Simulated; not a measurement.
## Run, LiAuCl₄

Input file of the program:

```yaml
crystal:
  lattice:
    - [0.0, 6.654973, 0.0]
    - [6.889564, -3.327487, 0.0]
    - [2.896704, 0.0, -6.018899]
  atoms:
    - { symbol: Cl, position: [0.193, 0.216, 0.826] }
    - { symbol: Cl, position: [0.977, 0.784, 0.674] }
    - { symbol: Cl, position: [0.807, 0.784, 0.174] }
    - { symbol: Cl, position: [0.023, 0.216, 0.326] }
    - { symbol: Li, position: [0.0, 0.0, 0.75] }
    - { symbol: Li, position: [0.0, 0.0, 0.25] }
    - { symbol: Cl, position: [0.448, 0.784, 0.542] }
    - { symbol: Cl, position: [0.664, 0.216, 0.958] }
    - { symbol: Cl, position: [0.552, 0.216, 0.458] }
    - { symbol: Cl, position: [0.336, 0.784, 0.042] }
    - { symbol: Au, position: [0.5, 0.5, 0.5] }
    - { symbol: Au, position: [0.0, 0.5, 0.0] }
  symmetry: { tolerance: 0.0003 }
kpoints:
  mp_grid: { grid: [5, 5, 5], shift: [0, 0, 0] }
  band_path:
    path:
      - [0.0, 0.0, 0.0]
      - [0.64364665, -0.32182332, 0.0]
      - [0.35635335, -0.67817668, 0.0]
      - [0.0, -0.5, 0.0]
      - [0.0, 0.0, 0.0]
      - [0.0, -0.5, -0.5]
      - [0.48485564, -0.74242782, -0.5]
      - [0.51514436, -0.25757218, -0.5]
      - [0.0, 0.0, -0.5]
      - [0.0, 0.0, 0.0]
      - [0.5, -0.5, -0.5]
    npoints: 6
magnetization:
  spin_polarized: false
scf:
  occupations: { method: fermi_dirac }
  lower_state_search: "off"
  max_iter: 200
hamiltonian:
  pseudopotentials: { kind: paw }
  xc: pbe
basis:
  ecutwfc: 420
  fft_grid_basis: typed
output:
  forces: true
  stress: true
  eigenvalues: true
  bader: true
  populations: true
  elf: true
  write_potential: true
  volumetric_format: npy
  dos:
    e_range: [-12, 8]
    de: 0.05
    projected: { site_lists: { Au: [Au], Cl: [Cl], Li: [Li] } }
checkpoint:
  read: saved_state
```

The saved state is an earlier solution for the same cell, perhaps on another mesh. 

Parts of the output:

```
Pseudopotentials: kind: paw
Pseudopotential: Cl, paw, valence charge 7, recommended cutoff 420 eV (normal), Cl.paw
Pseudopotential: Li, paw, valence charge 3, recommended cutoff 420 eV (normal), Li.paw
Pseudopotential: Au, paw, valence charge 19, recommended cutoff 420 eV (normal), Au.paw
Functional definition: PBE
  exchange = pbe_x(kappa = kappa, mu = beta*pi^2/3)
  correlation = pbe_c(beta = beta)
Crystal: 12 atoms, lattice volume = 275.966 Å³
Basis set: ecut = 420 eV, 5373 PW (Γ), exchange–correlation on 90×108×90 points (8 copies of the dense FFT grid, shifted against one another)
Bands: 62, of which v1, the nominal top of the filled ones, is band 50 counted from 1 (49 counted from 0)
Symmetry: 4 space group operations
Space group: C2/c (ITA 15), of the structure as read, at distance tolerance 2.0e-3 Å
k-points: 39 of 125
Initial density: read from a saved state, or passed on in memory by an earlier SCF of this step, an earlier step, the calling program or the single point that the run made first
Functional: x = pbe(κ = 0.804, μ = 0.2195), c = pbe(β = 0.0667)
SCF iter   1: F=—  Δρ=7.34e-4  dr2=1.85e-3
SCF iter   2: F=—  Δρ=4.43e-4  dr2=8.71e-4
SCF iter   3: F=—  Δρ=1.14e-4  dr2=6.66e-5
SCF iter   4: F=—  Δρ=2.19e-5  dr2=1.02e-6
SCF iter   5: F=-35349.0115 eV  Δρ=5.58e-6  dr2=8.39e-8
Free energy (F): -35349.0115 eV
Harris-Foulkes:  -35349.0115 eV  (|F-HF|=1.13e-7)
Internal energy: -35348.9022 eV  (E = F + TS)
E sigma→0 (E₀):  -35348.9569 eV
Entropy (-TS):   -0.1092 eV (-9.104 meV/atom)
Fermi energy:    3.4580 eV
--- Per-component energies (eV) ---
  E_band       = -1324.9984
  E_kinetic    = 2538.2454
  E_local      = -9334.2394  (includes V_loc(G=0)·N_el)
  E_nonlocal   = 313.5554
  E_hartree    = 3712.7014
  E_xc         = -1329.6862
  E_vxc        = -1547.5895  (∫ρ·V_xc dr)
  E_paw        = -24728.0107  (= ΣΔE_a)
  E_vpaw       = -720.3868  (= ΣTr[D̂ρ^β])
  E_aug_tail   = 0.0037  (compensation charges beyond the density's cutoff)
  E_ewald      = -6521.4719
  E_smearing   = -0.1092  (= −TS)
--- Forces (eV/Å), atoms counted from 1 ---
  atom   1  Cl     3.6877     1.2387     0.0366
  atom   2  Cl    -3.6877     1.2387    -0.0366
  atom   3  Cl    -3.6877    -1.2387    -0.0366
  atom   4  Cl     3.6877    -1.2387     0.0366
  atom   5  Li     0.0000    -2.1648     0.0000
  atom   6  Li     0.0000     2.1648     0.0000
  atom   7  Cl    -1.1383     0.7721    -0.0084
  atom   8  Cl     1.1383     0.7721     0.0084
  atom   9  Cl     1.1383    -0.7721     0.0084
  atom  10  Cl    -1.1383    -0.7721    -0.0084
  atom  11  Au     0.0000     0.0000     0.0000
  atom  12  Au     0.0000     0.0000     0.0000
--- Stress (GPa, compression-positive) ---
        9.1937       0.0000      -5.4203
        0.0000       2.1318       0.0000
       -5.4203       0.0000       0.3233
  P = ⅓ Tr σ = 3.8829 GPa (38.829 kbar)
--- Löwdin populations: 12 sites ---
  site symbol       q [e]
     0     Cl      7.4009
     1     Cl      7.4009
     2     Cl      7.4009
     3     Cl      7.4009
     4     Li      2.3033
     5     Li      2.3033
     6     Cl      7.2851
     7     Cl      7.2851
     8     Cl      7.2851
     9     Cl      7.2851
    10     Au     18.0875
    11     Au     18.0875
  spilling = 0.0047 (of n_electrons = 100.0000)
--- Bader charges: 12 sites ---
  site symbol  charge [e]  shift [e]
     0     Cl     -0.5012     0.0003
     1     Cl     -0.5012     0.0003
     2     Cl     -0.5012     0.0003
     3     Cl     -0.5012     0.0003
     4     Li      0.8622     0.0028
     5     Li      0.8622     0.0028
     6     Cl     -0.3012     0.0011
     7     Cl     -0.3013     0.0011
     8     Cl     -0.3013     0.0011
     9     Cl     -0.3013     0.0011
    10     Au      0.7427     0.0045
    11     Au      0.7427     0.0045
```

Origin: a known structure type with other elements, at an estimated volume, so it need not be a known compound. Caveats: atoms or cell far from equilibrium.

Cost: the run behind this (12 atoms in its input) took 1.7 min of wall time on one thread (processor not recorded). The program was a development build.
